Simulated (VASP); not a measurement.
# SiGe7 (P-43m) in VASP: notebook, part 2 of 2

VASP 6.6.1. The steps go on from the part before.

## (3) Dielectric tensor, PBEsol

INCAR reads:

```
SYSTEM = SiGe7
  PREC = Accurate
  ENCUT = 600
  EDIFF = 1E-8
  ISMEAR = 0
  SIGMA = 0.03
  LREAL = .FALSE.
  LASPH = .TRUE.
  NELM = 80
  ALGO = Fast
  ISIF = 2
  LWAVE = .FALSE.
  LCHARG = .FALSE.
  GGA = PS
  LEPSILON = .TRUE.
  KPAR = 2
```

KPOINTS reads:

```
regular mesh
0
Monkhorst
  6 6 6
  0 0 0
```

POSCAR reads:

```
SiGe7                                   
1.0
    5.6358740400     -0.0000000000     -0.0000000000
    0.0000000000     -5.6358740400      0.0000000000
    0.0000000000     -0.0000000000     -5.6358740400
  Si              Ge            
     1     7
Direct
     0.0000000000000000    0.5000000000000000    0.5000000000000000
     0.5000000000000000    0.0000000000000000    0.5000000000000000
     0.5000000000000000    0.5000000000000000    1.0000000000000000
     0.0000000000000000    1.0000000000000000    1.0000000000000000
     0.2470596127129912    0.2529403872870087    0.2529403872870087
     0.7529403872870087    0.7470596127129913    0.2529403872870087
     0.7529403872870087    0.2529403872870087    0.7470596127129913
     0.2470596127129912    0.7470596127129913    0.7470596127129913
```

Potentials or basis: VASP PAW PBE potentials, release 64 (Si, Ge_d).

Started as:

```bash
$ cat potpaw_PBE.64/Si/POTCAR potpaw_PBE.64/Ge_d/POTCAR > POTCAR
$ mpirun -np 2 vasp_std > vasp.out
```

OUTCAR:

```text
SYSTEM = SiGe7
   PREC = Accurate
   ENCUT = 600
   EDIFF = 1E-8
   ISMEAR = 0
   LREAL = .FALSE.
   LASPH = .TRUE.
   NELM = 80
   ISIF = 2
   GGA = PS
   LEPSILON = .TRUE.

 ion  position               nearest neighbor table
   1  0.000  0.500  0.500-   5 2.41   6 2.41   7 2.41   8 2.41
   2  0.500  0.000  0.500-   5 2.45   6 2.45   7 2.45   8 2.45
   3  0.500  0.500  0.000-   5 2.45   6 2.45   7 2.45   8 2.45
   4  0.000  0.000  0.000-   5 2.45   6 2.45   7 2.45   8 2.45
   5  0.247  0.253  0.253-   1 2.41   2 2.45   3 2.45   4 2.45
   6  0.753  0.747  0.253-   1 2.41   2 2.45   3 2.45   4 2.45
   7  0.753  0.253  0.747-   1 2.41   2 2.45   3 2.45   4 2.45
   8  0.247  0.747  0.747-   1 2.41   2 2.45   3 2.45   4 2.45

  LATTYP: Found a simple cubic cell.
 ALAT       =     5.6358740400

  Lattice vectors:

 A1 = (   5.6358740400,   0.0000000000,   0.0000000000)
 A2 = (   0.0000000000,  -5.6358740400,   0.0000000000)
 A3 = (   0.0000000000,   0.0000000000,  -5.6358740400)

Analysis of symmetry for initial positions (statically):
=====================================================================
 Subroutine PRICEL returns:
 Original cell was already a primitive cell.

 Routine SETGRP: Setting up the symmetry group for a
 simple cubic supercell.

 Subroutine GETGRP returns: Found 24 space group operations
 (whereof  8 operations were pure point group operations)
 out of a pool of 48 trial point group operations.

The static configuration has the point symmetry D_2d.
 The point group associated with its full space group is T_d .

Analysis of symmetry for dynamics (positions and initial velocities):
=====================================================================
 Subroutine PRICEL returns:
 Original cell was already a primitive cell.

 Routine SETGRP: Setting up the symmetry group for a
 simple cubic supercell.

 Subroutine GETGRP returns: Found 24 space group operations
 (whereof  8 operations were pure point group operations)
 out of a pool of 48 trial point group operations.

The dynamic configuration has the point symmetry D_2d.
 The point group associated with its full space group is T_d .

 Subroutine INISYM returns: Found 24 space group operations
 (whereof  8 operations are pure point group operations),
 and found     1 'primitive' translations

----------------------------------------------------------------------------------------

                                     Primitive cell

  volume of cell :     179.0127

  direct lattice vectors                    reciprocal lattice vectors
     5.635874040  0.000000000  0.000000000     0.177434768  0.000000000  0.000000000
     0.000000000 -5.635874040  0.000000000     0.000000000 -0.177434768  0.000000000
     0.000000000  0.000000000 -5.635874040     0.000000000  0.000000000 -0.177434768

  length of vectors
     5.635874040  5.635874040  5.635874040     0.177434768  0.177434768  0.177434768

  position of ions in fractional coordinates (direct lattice)
[... 781 lines left out ...]
     0.000000000 -5.635874040  0.000000000     0.000000000 -0.177434768  0.000000000
     0.000000000  0.000000000 -5.635874040     0.000000000  0.000000000 -0.177434768

 POSITION                                       TOTAL-FORCE (eV/Angst)
 -----------------------------------------------------------------------------------
      0.00000     -2.81794     -2.81794        -0.000000      0.000000     -0.000000
      2.81794      0.00000     -2.81794        -0.000000      0.000000     -0.000000
      2.81794     -2.81794      0.00000        -0.000000      0.000000     -0.000000
      0.00000      0.00000      0.00000        -0.000000      0.000000     -0.000000
      1.39240     -1.42554     -1.42554         0.000465      0.000465      0.000465
      4.24348     -4.21033     -1.42554        -0.000465     -0.000465      0.000465
      4.24348     -1.42554     -4.21033        -0.000465      0.000465     -0.000465
      1.39240     -4.21033     -4.21033         0.000465     -0.000465     -0.000465
 -----------------------------------------------------------------------------------
    total drift:                               -0.000000      0.000000     -0.000000

  FREE ENERGIE OF THE ION-ELECTRON SYSTEM (eV)
  ---------------------------------------------------
  free  energy   TOTEN  =       -40.2617426668 eV

  energy  without entropy=      -40.2617426668  energy(sigma->0) =      -40.26174267

 HEAD OF MICROSCOPIC STATIC DIELECTRIC TENSOR (INDEPENDENT PARTICLE, excluding Hartree and local field effects)
 ------------------------------------------------------
          21.457822    -0.000000     0.000000
           0.000000    21.457822     0.000000
          -0.000000     0.000000    21.457822
 ------------------------------------------------------

 Free energy of the ion-electron system (eV)
  ---------------------------------------------------
  ---------------------------------------------------
  free energy    TOTEN  =       -10.31888773 eV

  energy without entropy =      -10.31888773

------------------------ aborting loop because EDIFF is reached ----------------------------------------

--------------------------------------- Ionic step        2  -------------------------------------------

------------------------ aborting loop because EDIFF is reached ----------------------------------------

--------------------------------------- Ionic step        3  -------------------------------------------

 Free energy of the ion-electron system (eV)
  ---------------------------------------------------
  ---------------------------------------------------
  free energy    TOTEN  =       -10.31891994 eV

  energy without entropy =      -10.31891994

------------------------ aborting loop because EDIFF is reached ----------------------------------------

 PIEZOELECTRIC TENSOR FIELD DIRECTION 3  (e Angst)
 -----------------------------------------------------------------------------
    -0.03429 -0.43592  0.00000           (  0.00000  0.03831  0.00000)
    -0.43592 -0.03429  0.00000           (  0.03831  0.00000  0.00000)
     0.00000  0.00000  0.07687           (  0.00000  0.00000  0.00000)

 PIEZOELECTRIC TENSOR FIELD DIRECTION 3  (C/m^2)
 -----------------------------------------------------------------------------
    -0.00307 -0.03901  0.00000
    -0.03901 -0.00307  0.00000
     0.00000  0.00000  0.00688

 MACROSCOPIC STATIC DIELECTRIC TENSOR (including local field effects in DFT)
 ------------------------------------------------------
          20.700558     0.000000     0.000000
           0.000000    20.700558     0.000000
           0.000000     0.000000    20.700558
 ------------------------------------------------------

 PIEZOELECTRIC TENSOR (including local field effects)  for field in x, y, z        (e  Angst)
          XX          YY          ZZ          XY          YZ          ZX
  --------------------------------------------------------------------------------
  x     0.00000     0.00000     0.00000     0.00000    -0.45508     0.00000
  y     0.00000     0.00000     0.00000     0.00000     0.00000    -0.45508
  z     0.00000     0.00000    -0.00000    -0.45508     0.00000     0.00000

 PIEZOELECTRIC TENSOR (including local field effects)  for field in x, y, z        (C/m^2)
          XX          YY          ZZ          XY          YZ          ZX
  --------------------------------------------------------------------------------
  x     0.00000     0.00000     0.00000     0.00000    -0.04073     0.00000
  y     0.00000     0.00000     0.00000     0.00000     0.00000    -0.04073
  z     0.00000     0.00000    -0.00000    -0.04073     0.00000     0.00000

 BORN EFFECTIVE CHARGES (including local field effects) (in |e|, cummulative output)
 ---------------------------------------------------------------------------------
 ion    1
    1    -0.14503    -0.00000     0.00000
    2    -0.00000    -0.14503    -0.00000
    3     0.00000     0.00000    -0.14503
 ion    2
    1     0.15876    -0.00000     0.00000
    2     0.00000     0.15876     0.00000
    3     0.00000    -0.00000    -0.01839
 ion    3
    1     0.15876    -0.00000     0.00000
    2     0.00000    -0.01839     0.00000
    3     0.00000     0.00000     0.15876
 ion    4
    1    -0.01839    -0.00000     0.00000
    2    -0.00000     0.15876     0.00000
    3     0.00000     0.00000     0.15876
 ion    5
    1    -0.03852    -0.06121    -0.06121
    2    -0.06121    -0.03852    -0.06121
    3    -0.06121    -0.06121    -0.03852
 ion    6
    1    -0.03852    -0.06121     0.06121
    2    -0.06121    -0.03852     0.06121
    3     0.06121     0.06121    -0.03852
 ion    7
    1    -0.03852     0.06121    -0.06121
    2     0.06121    -0.03852     0.06121
    3    -0.06121     0.06121    -0.03852
 ion    8
    1    -0.03852     0.06121     0.06121
    2     0.06121    -0.03852    -0.06121
    3     0.06121    -0.06121    -0.03852
```

Run time: 13 min. Hardware: 2 MPI ranks of Intel Xeon 6975P-C (Granite Rapids), shared host; peak memory 1.1 GiB.

What came out:

```yaml
Electronic_dielectric_tensor_diagonal: 20.70
Born_charges_mean_of_the_diagonal: Si -0.15; Ge +0.10, -0.04 e
```

Levels at points of the mesh, in eV from the valence-band top:
```
           k point  band 47  band 48  band 49  band 50  band 51  band 52  band 53  band 54  band 55  band 56
(0.08, 0.08, 0.08)    -2.82    -2.77    -1.24     0.00     0.00     0.80     0.80     0.96     1.31     1.37
```

Electronic dielectric tensor:
```
20.70  0.00  0.00
 0.00 20.70  0.00
 0.00  0.00 20.70
```

Born effective charge tensors (e):
atom 1, Si
```
-0.15  0.00  0.00
 0.00 -0.15  0.00
 0.00  0.00 -0.15
```
atom 2, Ge
```
 0.16  0.00  0.00
 0.00  0.16  0.00
 0.00  0.00 -0.02
```
atom 3, Ge
```
 0.16  0.00  0.00
 0.00 -0.02  0.00
 0.00  0.00  0.16
```
atom 4, Ge
```
-0.02  0.00  0.00
 0.00  0.16  0.00
 0.00  0.00  0.16
```
atom 5, Ge
```
-0.04 -0.06 -0.06
-0.06 -0.04 -0.06
-0.06 -0.06 -0.04
```
atom 6, Ge
```
-0.04 -0.06  0.06
-0.06 -0.04  0.06
 0.06  0.06 -0.04
```
atom 7, Ge
```
-0.04  0.06 -0.06
 0.06 -0.04  0.06
-0.06  0.06 -0.04
```
atom 8, Ge
```
-0.04  0.06  0.06
 0.06 -0.04 -0.06
 0.06 -0.06 -0.04
```
